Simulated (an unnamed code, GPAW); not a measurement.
# A Pd chain with a Ti atom bridging one bond: relaxation, then transmission at several levels, part 2 of 4

How well does a Pd chain with a Ti atom bridging one bond conduct once its atoms have relaxed, and how much do cheaper levels lose?

GPAW 26.7.0 and the unnamed code; unnamed-code plane waves; relaxation of the junction with the lead ends held (the session's first sound run).

So far. Step 2 (Relaxing the atoms): The relaxation lowered the energy of the cell by 0.879 eV.

### 3. Plane waves, PBE

A plane-wave run comes first: its basis does not favour the atoms, so it serves as the reference for the orbital bases.

This step: unnamed-code plane waves; Landauer transmission by layers, zero bias (unnamed code).

Contents of input.yaml:

```yaml
crystal:
  lattice:
    - [9.0, 0.0, 0.0]
    - [0.0, 9.0, 0.0]
    - [0.0, 0.0, 40.2]
  atoms:
    - { symbol: Pd, position: [0.5, 0.5, 0.0310945274] }
    - { symbol: Pd, position: [0.5, 0.5, 0.0932835821] }
    - { symbol: Pd, position: [0.5, 0.5, 0.1554726368] }
    - { symbol: Pd, position: [0.5, 0.5, 0.2176616915] }
    - { symbol: Pd, position: [0.5, 0.5, 0.2798507463] }
    - { symbol: Pd, position: [0.5, 0.5, 0.342039801] }
    - { symbol: Pd, position: [0.5970137504, 0.551575533, 0.4007783223] }
    - { symbol: Pd, position: [0.4801949727, 0.4809547558, 0.4568065729] }
    - { symbol: Ti, position: [0.6002541356, 0.5595088113, 0.5000078668] }
    - { symbol: Pd, position: [0.4805348473, 0.4810559732, 0.5432564265] }
    - { symbol: Pd, position: [0.5967419372, 0.5529152136, 0.5992613142] }
    - { symbol: Pd, position: [0.5, 0.5, 0.657960199] }
    - { symbol: Pd, position: [0.5, 0.5, 0.7201492537] }
    - { symbol: Pd, position: [0.5, 0.5, 0.7823383085] }
    - { symbol: Pd, position: [0.5, 0.5, 0.8445273632] }
    - { symbol: Pd, position: [0.5, 0.5, 0.9067164179] }
    - { symbol: Pd, position: [0.5, 0.5, 0.9689054726] }
kpoints:
  mp_grid: { grid: [1, 1, 2] }
hamiltonian:
  xc: pbe
scf:
  occupations: { method: fermi_dirac, width: 0.1 }
output:
  transmission:
    leads: [[0, 1]]
    e_range: [-2, 2]
    de: 0.025
    kmesh: [1, 1]
    reduced_basis: true
  write_potential: true
  write_density: true
  volumetric_format: npy
```

Launch:

```bash
$ dft run input.yaml --threads 4 --pin off --max-ram 8192MiB --backend cpu --events-out ev --progress --plain --runs-dir out
```

Numbers of over 12 decimals in the logs are rounded to 6 here.

Output:

```text
[...]
Crystal: 17 atoms, lattice volume = 3256.200 Å³
Basis set: ecut = 420 eV, 63571 PW (Γ)
Bands: 180, of which v1, the nominal top of the filled ones, is band 150 counted from 1 (149 counted from 0)
Symmetry: 1 space group operations
[...]
k-points: 2
[...]
SCF iter   1: F=—  HF=-114026.777741 eV  |F-HF|=—  |Δ(HF+E_count)|=         —  Δρ=6.50e-3  dr2=1.56e1  ethr=1.77e-3  ⟨swp⟩=10.5  Hψ=1746  notcnv=0  defer=3
[...]
SCF iter  18: F=-114026.171605 eV  HF=-114026.171605 eV  |F-HF|=4.44e-8  |Δ(HF+E_count)|=   2.39e-8  Δρ=1.01e-6  dr2=6.91e-8  ethr=3.33e-11  ⟨swp⟩=16.5  Hψ=1200  notcnv=0
SCF 1 converged in 18 iterations: F = -114026.171605 eV  dr2 = 6.91e-8
[...]
transmission: 51 of 306 steps passed
transmission: 102 of 306 steps passed
[...]
transmission: 306 of 306 steps passed
WARN: The output density's exchange-correlation potential varies sharply where the density is thin. Do not read a vacuum level from v_tot or v_xc, or from such a field of the output density. On a cell that repeats whose density bears no net charge and no dipole along the vacuum's axis use v_es (v_loc + v_h of the components); under efield.dipole_correction with no amplitude use v_es + v_field, which holds any externa [...]
SCF converged after 18 iterations
Free energy (F): -114026.171605 eV
[...]
Internal energy: -114024.640040 eV  (E = F + TS)
E sigma→0 (E₀):  -114025.405822 eV
Entropy (-TS):   -1.531565 eV (-90.092 meV/atom)
Fermi energy:    -3.131245 eV
[...]
--- Band table (eV) ---
  k-point 0: bands = [... 146 lower, -3.2571, -3.1884, -3.1688, -3.1522, -3.1377, -3.0997, -3.0411, -3.0322, ... 26 higher]
  k-point 1: bands = [... 146 lower, -3.3251, -3.2623, -3.1772, -3.1485, -3.1009, -3.0407, -3.0335, -3.0194, ... 26 higher]
--- Transmission ---
  basis      : 717 plane waves across, 51 finite elements along
  points     : 1, standing for a mesh of 1 x 1
  filling    : by the input's occupations and mesh, since the crystals that have channels conduct as metals do. If one of these is a semiconductor, that mesh has misplaced its level
  energies   : 161 from -2.000000 to 2.000000 eV about the Fermi level, 0.025000 eV apart; the leads are filled to 0.000000 eV, and channels, transmission and decay are at 0.000000 eV
  crystal 0  : Pd1, at the sites [0, 1], period 2.5000 Å, over 30.00 Å; its Hamiltonian steps by up to 1.8 meV
    offset         : up to 0.0000 Å between an atom of the period and one for which it stands
    filled         : 10.7 meV under the level at which it is neutral
    channels       : 4.000000e0 a spin
    conductance    : 3.8154e14 S/m² at 300 K; may be off by some 0.0 % by where its bands' edges are placed, 0.1 % from the distance to neutral
  junction   : crystal 0 to crystal 0, 0.70 to 38.40 Å
    transmission   : 9.999778e-1 a spin
    error estimate : 2.770505e-4 a spin from the reduction of the transverse basis, at the most 3.097729e-3 at -0.725000 eV
    conductance    : 9.5574e13 S/m² at 300 K (9.5660e13 on every other energy)
    error estimate : 0.1 % from the energy spacing and 0.0 % from band edges of the leads and from resonances (wavevectors taken as independent; lower de), 0.0 % from the reduction of the transverse basis, 0.0 % from the steps of its leads' Hamiltonians or their offsets (lay more layers), 0.0 % from the distance to neutral
    resistance     : 7.8417e-3 Ω µm² beyond half of each lead's own
```

The job ended after 4.9 min (4 threads of Arm Neoverse N1, shared host; peak memory 5.1 GiB; 14 min of CPU time).

In the SCF lines HF is the Harris–Foulkes energy and dr2 the Hartree energy of the density residual, in eV; the loop may stop once dr2 is under the threshold and the program's other checks hold. Hψ counts applications of the Hamiltonian.

This step gave:

```yaml
free_energy: -114026.1716 eV
lead_level: 0 eV from the Fermi level
transmission_at_the_fermi_level_one_spin: 1.0000
open_channels_of_the_lead_at_the_fermi_level_one_spin: 4
step_of_the_potential_along_the_lead: 1.8 meV
offset_of_the_lead: 0 Å
filling_of_the_lead_less_its_bulk_value_in_size: 10.7 meV
conductance: 0.9991 G₀
```

One spin. The transmission, zone mean by energy, zero at the Fermi level:

```
energy (eV)  transmission, zone mean
     -2.000                    0.164
     -1.900                    0.981
     -1.800                    0.375
     -1.700                    0.260
     -1.600                    0.265
     -1.500                    0.337
     -1.400                    0.475
     -1.300                    0.650
     -1.200                    0.657
     -1.100                    0.754
     -1.000                    0.965
     -0.900                     1.05
     -0.800                     1.33
     -0.700                     1.10
     -0.600                    0.825
     -0.575                     1.45
     -0.500                    0.754
     -0.400                    0.943
     -0.325                     1.01
     -0.300                     1.01
     -0.200                    0.985
     -0.100                    0.993
      0.000                    1.000
      0.100                    0.999
      0.200                    0.999
      0.300                    0.991
      0.400                    0.948
      0.500                    0.869
      0.600                    0.771
      0.700                    0.703
      0.800                    0.770
      0.900                    0.978
      1.000                    0.960
      1.100                    0.902
      1.200                    0.904
      1.300                    0.932
      1.400                    0.968
      1.475                    0.998
      1.500                    0.994
      1.600                    0.771
      1.700                    0.919
      1.800                    0.949
      1.900                    0.961
      2.000                    0.965
```

One spin. Open channels, zone mean against energy, zero at the Fermi level:

```
energy (eV)  open channels, zone mean
     -2.000                         3
     -1.900                         3
     -1.800                         3
     -1.700                         3
     -1.600                         3
     -1.500                         3
     -1.400                         3
     -1.300                         3
     -1.200                         3
     -1.100                         5
     -1.000                         5
     -0.900                         5
     -0.800                         5
     -0.700                         5
     -0.600                         5
     -0.500                         4
     -0.400                         4
     -0.300                         4
     -0.200                         4
     -0.100                         4
      0.000                         4
      0.100                         4
      0.200                         1
      0.300                         1
      0.400                         1
      0.500                         1
      0.600                         1
      0.700                         1
      0.800                         1
      0.900                         1
      1.000                         1
      1.100                         1
      1.200                         1
      1.300                         1
      1.400                         1
      1.500                         1
      1.600                         1
      1.700                         1
      1.800                         1
      1.900                         1
      2.000                         1
```

Crystal 0, spin -, k parallel (0, 0); distinct values, listed up to 1.5 1/Å. The Im kz of the slowest decaying states by energy, zero at the Fermi level:

```
energy (eV)  decay 1 (Å⁻¹)  decay 2 (Å⁻¹)  decay 3 (Å⁻¹)  decay 4 (Å⁻¹)
     -2.000          0.728          0.817          0.818           1.35
     -1.800          0.678          0.726          0.727           1.33
     -1.600          0.611          0.612          0.624           1.31
     -1.400          0.448          0.449          0.564           1.29
     -1.200         0.0277         0.0394          0.496           1.27
     -1.000          0.417           1.25           1.26           1.37
     -0.800          0.319           1.23           1.24           1.35
     -0.600          0.172           1.21           1.22           1.33
     -0.400          0.400          0.400           1.19           1.20
     -0.200          0.554           1.17           1.17           1.28
      0.000          0.658           1.15           1.15           1.26
      0.200         0.0868         0.0875          0.100          0.736
      0.400          0.177          0.177          0.225          0.798
      0.600          0.228          0.228          0.301          0.850
      0.800          0.263          0.263          0.361          0.895
      1.000          0.289          0.289          0.411          0.933
      1.200          0.307          0.307          0.454          0.967
      1.400          0.320          0.320          0.491          0.972
      1.600          0.327          0.327          0.525          0.943
      1.800          0.330          0.330          0.554          0.914
      2.000          0.327          0.327          0.581          0.884
```

Crystal 0, spin -, k parallel (0, 0). The Re kz of states that move upwards by energy, zero at the Fermi level:

```
energy (eV)  channel 1 (Å⁻¹)  channel 2 (Å⁻¹)  channel 3 (Å⁻¹)  channel 4 (Å⁻¹)  channel 5 (Å⁻¹)
    -2.0000           -0.780           -0.780            0.603                -                -
    -1.7500           -0.694           -0.694            0.646                -                -
    -1.5000           -0.615           -0.615            0.689                -                -
    -1.2500           -0.541           -0.541            0.735                -                -
    -1.0000           -0.470           -0.470            0.492            0.493            0.783
    -0.7500           -0.398           -0.398            0.825            0.825            0.837
    -0.5000           -0.325           -0.324           0.0804            0.899                -
    -0.2500           -0.244           -0.243            0.308            0.975                -
     0.0000           -0.141           -0.140            0.426             1.08                -
     0.2500            0.513                -                -                -                -
     0.5000            0.584                -                -                -                -
     0.7500            0.644                -                -                -                -
     1.0000            0.695                -                -                -                -
     1.2500            0.741                -                -                -                -
     1.5000            0.781                -                -                -                -
     1.7500            0.818                -                -                -                -
     2.0000            0.853                -                -                -                -
```

The electrostatic potential energy of an electron (with the applied field's), less the Fermi level, planar mean oscillates, so the rows of the table below give means over windows of 2.38 Å about each position, cut where the curve ends. Its first 14 maxima inside the range that stand out by 2 % of the span (Å: eV): 2.5: 5.04, 5.1: 5.03, 7.4: 5.02, 10.0: 5.00, 12.5: 4.93, 14.9: 4.65, 17.1: 4.21, 19.2: 2.96, 21.0: 2.97, 23.1: 4.21, 25.3: 4.65, 27.7: 4.93, 30.2: 5.00, 32.8: 5.02. Its first 14 minima: 1.2: 3.42, 3.7: 3.41, 6.3: 3.39, 8.8: 3.39, 11.3: 3.35, 13.7: 3.23, 16.1: 2.99, 18.5: 2.29, 20.1: 2.14, 21.7: 2.29, 24.1: 2.99, 26.5: 3.23, 28.9: 3.35, 31.4: 3.39.

Electrostatic potential energy of an electron (with the applied field's), less the Fermi level, planar mean against z; means over each step:

```
z (Å)  electrostatic potential energy of an electron (with the applied field's), less the Fermi level, planar mean (eV)
 1.19                                                                                                              4.25
 3.57                                                                                                              4.25
 5.95                                                                                                              4.25
 8.33                                                                                                              4.24
10.71                                                                                                              4.22
13.09                                                                                                              4.14
15.47                                                                                                              3.87
17.85                                                                                                              3.24
20.23                                                                                                              2.59
22.61                                                                                                              3.32
24.99                                                                                                              3.89
27.37                                                                                                              4.18
29.75                                                                                                              4.25
32.13                                                                                                              4.27
34.51                                                                                                              4.27
36.89                                                                                                              4.27
39.27                                                                                                              4.10
```

The valence density, planar mean oscillates, so the rows of the table below give means over windows of 2.46 Å about each position, cut where the curve ends. Its first 14 maxima inside the range that stand out by 2 % of the span (Å: e/Å³): 1.2: 0.210, 3.7: 0.211, 6.3: 0.212, 8.8: 0.211, 11.3: 0.209, 13.7: 0.210, 16.1: 0.211, 18.3: 0.212, 20.1: 0.138, 21.9: 0.212, 24.1: 0.211, 26.5: 0.210, 28.9: 0.209, 31.4: 0.211. Its first 14 minima: 2.5: 0.0149, 5.1: 0.0151, 7.4: 0.0150, 10.0: 0.0149, 12.5: 0.0149, 14.9: 0.0171, 17.3: 0.0206, 19.4: 0.0391, 20.8: 0.0390, 22.9: 0.0206, 25.3: 0.0172, 27.7: 0.0149, 30.2: 0.0149, 32.8: 0.0150.

Table of valence density, planar mean by z; means over each step:

z (Å), valence density, planar mean (e/Å³) and a bar from the least value:
```
     1.23      0.090 ##
     3.69      0.090 ##
     6.15      0.090 ##
     8.61      0.090 ##
    11.07      0.090 ##
    13.53      0.090 ##
    15.99      0.092 ####
    18.45      0.100 ############
    20.91      0.118 ##############################
    23.37      0.102 ##############
    25.83      0.094 #####
    28.29      0.089 #
    30.75      0.089 #
    33.21      0.089 
    35.67      0.089 
    38.13      0.088
```

T at the Fermi level is 1.000 of 4 open channels a spin.

(Part 2 of 4 ends here.)

[Logs are printed without paths, hosts, clocks, repeated set-up lines and the standing remarks that a program may print on its own settings, such as how far it seeks lower states.]

[Hosts, paths, dates, database ids (printed as entryN), source tags and the programs' standing remarks are cut or masked in the printed files.]
